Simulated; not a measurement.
**Is this SrBi structure a true minimum?**

Method: DFT PBE, scalar-relativistic, plane waves, PAW. Plane waves to 420 eV, a k mesh through Γ of 14×14×14 on the computed 2-atom cell and Gaussian smearing (0.10 eV); no spin polarisation.

The cell below (2 atoms, Pm-3m (No. 221)) is relaxed within its symmetry. It is a trial structure, and others of SrBi can lie lower.

```xyz
2
Lattice="4.1575 0.0000 0.0000 0.0000 4.1575 0.0000 0.0000 0.0000 4.1575" Properties=species:S:1:pos:R:3 pbc="T T T"
Sr    0.0000    0.0000    0.0000
Bi    2.0787    2.0787    2.0787
```

For the test a repeat of it with 8 atoms was strained at random by about 1.5 %, the atoms were moved at random (σ = 0.05 Å), and all was relaxed without symmetry on a coarse k mesh with 0.1 eV smearing.

For metals, differences of a few meV/atom aren't resolved. Spin–orbit coupling is left out.

Problem. Does it come back?

Solution. It returns to Pm-3m (No. 221), within 1 meV/atom of the start's energy. So it is a local minimum, stable against the distortions that fit this cell and this draw; softer or longer ones aren't excluded.

Cost: 3 runs of about 15 core-minutes in all, on AMD EPYC 7R43 (Zen 3) (shared hosts).